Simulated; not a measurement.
Theory: DFT PBE, scalar-relativistic, plane waves, PAW. Cutoff 420 eV, Γ-centred meshes of about 0.25 Å⁻¹ or finer for metals and 0.3 Å⁻¹ for insulators (2π included), Gaussian smearing. No spin polarisation.

All energies are static (0 K, no zero-point motion).

Compare these two cells of Be₃CdS₄, each relaxed at this level.

A.

Space group Pmn2_1 (No. 31). a = 7.262 Å, b = 6.250 Å, c = 5.945 Å, α = 90.00°, β = 90.00°, γ = 90.00°
```csv
atom,site,symmetry,x,y,z
Be,2a,m..,0.5000,0.8152,0.9995
Be,4b,1,0.7495,0.3393,0.9992
Cd,2a,m..,0.5000,0.1617,0.5044
S,2a,m..,0.5000,0.7836,0.3575
S,4b,1,0.7785,0.3528,0.3567
S,2a,m..,0.5000,0.1540,0.9267
```

B.

Space group I-42m (No. 121). a = 5.167 Å, b = 5.167 Å, c = 10.129 Å, α = 90.00°, β = 90.00°, γ = 90.00°
```csv
atom,site,symmetry,x,y,z
Be,4d,-4..,0.5000,0.0000,0.2500
Be,2b,-42m,0.5000,0.5000,0.0000
Cd,2a,-42m,0.0000,0.0000,0.0000
S,8i,..m,0.2189,0.2189,0.3621
```

Problem. Which is lower in energy, and by how much?

Solution. A is lower, by 18 meV/atom. A has Be and Cd ordered on wurtzite sites, space group Pmn2_1 (No. 31), 16.9 Å³/atom and a gap of 3.22 eV on its mesh; B has Be and Cd ordered on zinc blende sites, space group I-42m (No. 121), 16.9 Å³/atom and a gap of 3.20 eV. In A, around Be on a site of symmetry m lie 4 S at 2.10–2.16 Å; Cd has 4 S at 2.51–2.52 Å; S on a site of symmetry m is surrounded by 3 Be at 2.14–2.15 Å and 1 Cd at 2.52 Å; 3 more sites not described. In B, around Be on a site of symmetry -4 lie 4 S at 2.16 Å; around Cd lie 4 S at 2.48 Å; S has 3 Be at 2.12–2.16 Å and 1 Cd at 2.48 Å; 1 more site not described. Both come from trial cells of a structure search.

Kohn–Sham gaps at this level usually fall short of measured ones. With atoms moved at random, A and B came back.

Wall-clock times, where recorded: PBE cell relaxation (2 runs, 8 to 16 atoms), 42 s to 4 min each on one thread; PBE phonon run, 14 min on 3 threads. They ran on AMD EPYC 7R43 (Zen 3). Launch command of the longest: `dft run input.yaml --threads 3 --pin off --max-ram 7680MiB --backend cpu --events-out ev --progress --plain --runs-dir out`. The times give a sense of scale, and aren't a controlled comparison. The hosts were shared, and the program was a development build.
